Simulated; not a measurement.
Theory: DFT PBE, scalar-relativistic, plane waves, PAW. Settings: cutoff 420 eV, Γ-centred meshes spaced at most about 0.3 Å⁻¹, and about 0.25 Å⁻¹ or finer for metals (2π included), Gaussian smearing. No spin polarisation.

Each guess is relaxed in cell and atoms at zero pressure, on a coarse mesh first where it starts far from rest and then on a converged one. The steps can't lower the symmetry of the start, but it can rise. Energies are static (0 K, no zero-point motion).

Two unrelaxed guesses for Zn2SeS:

A.

```cif
data_structure
_symmetry_space_group_name_H-M 'I-4m2'
_symmetry_Int_Tables_number 119
_cell_length_a 4.3197
_cell_length_b 4.3197
_cell_length_c 8.6328
_cell_angle_alpha 90.000
_cell_angle_beta 90.000
_cell_angle_gamma 90.000
_cell_volume 161.09
loop_
_atom_site_label
_atom_site_type_symbol
_atom_site_symmetry_multiplicity
_atom_site_Wyckoff_symbol
_atom_site_fract_x
_atom_site_fract_y
_atom_site_fract_z
_atom_site_occupancy
Zn1 Zn 4 e 0.50000 0.50000 0.12969 1
Se1 Se 2 a 0.00000 0.00000 0.00000 1
S1 S 2 d 0.50000 0.00000 0.25000 1
```

B.

```cif
data_structure
_symmetry_space_group_name_H-M 'P3m1'
_symmetry_Int_Tables_number 156
_cell_length_a 3.8540
_cell_length_b 3.8540
_cell_length_c 12.6224
_cell_angle_alpha 90.000
_cell_angle_beta 90.000
_cell_angle_gamma 120.000
_cell_volume 162.36
loop_
_atom_site_label
_atom_site_type_symbol
_atom_site_symmetry_multiplicity
_atom_site_Wyckoff_symbol
_atom_site_fract_x
_atom_site_fract_y
_atom_site_fract_z
_atom_site_occupancy
Zn1 Zn 1 a 0.00000 0.00000 0.00000 1
Zn2 Zn 1 a 0.00000 0.00000 0.50000 1
Zn3 Zn 1 b 0.33333 0.66667 0.25000 1
Zn4 Zn 1 c 0.66667 0.33333 0.75000 1
Se1 Se 1 a 0.00000 0.00000 0.68750 1
Se2 Se 1 c 0.66667 0.33333 0.93750 1
S1 S 1 a 0.00000 0.00000 0.18750 1
S2 S 1 b 0.33333 0.66667 0.43750 1
```

**Question.** Where do they end, and which end is lower?

**Answer.** B ends lower, by 0.47 eV/atom. A: I-4m2 at 20.1 Å³/atom → I-4m2 at 19.2 Å³/atom; B: P3m1 at 20.3 Å³/atom → P3m1 at 21.8 Å³/atom. Counting S or Se atoms around Zn (for each partner element, those within 1.25 times its shortest distance or 1.15 times the sum of covalent radii, where it is the nearest in units of that sum or under 1.3; a plus sign parts groups by distance over the sum of covalent radii), the end of A has Zn 2+4 and the end of B has Zn 4. End of A. Conventional cell: a = 3.590 Å, c = 11.904 Å. Zn has 2 S at 2.38 Å, 1 Zn at 2.83 Å and 4 Se at 2.90 Å; Se is surrounded by 8 Zn at 2.90 Å, 4 S at 3.48 Å and 4 Se at 3.59 Å; S has 4 Zn at 2.38 Å and 4 Se at 3.48 Å. End of B. Conventional cell: a = 3.950 Å, c = 12.933 Å. Zn on its first site has 1 S at 2.35 Å and 3 Se at 2.45 Å; Se on its first site has 4 Zn at 2.45–2.48 Å; S on its first site is surrounded by 4 Zn at 2.35–2.40 Å; 5 more sites not described.

Cells without such a test can be saddle points. Shaken at random and relaxed again, the end of B came back. Neither end is the lowest form computed: that has Se and S ordered on zinc blende sites, space group I-42d (No. 122) and lies 8 meV/atom below the better end. Some types were kept out of the candidates beforehand, so the set may lack a known form.
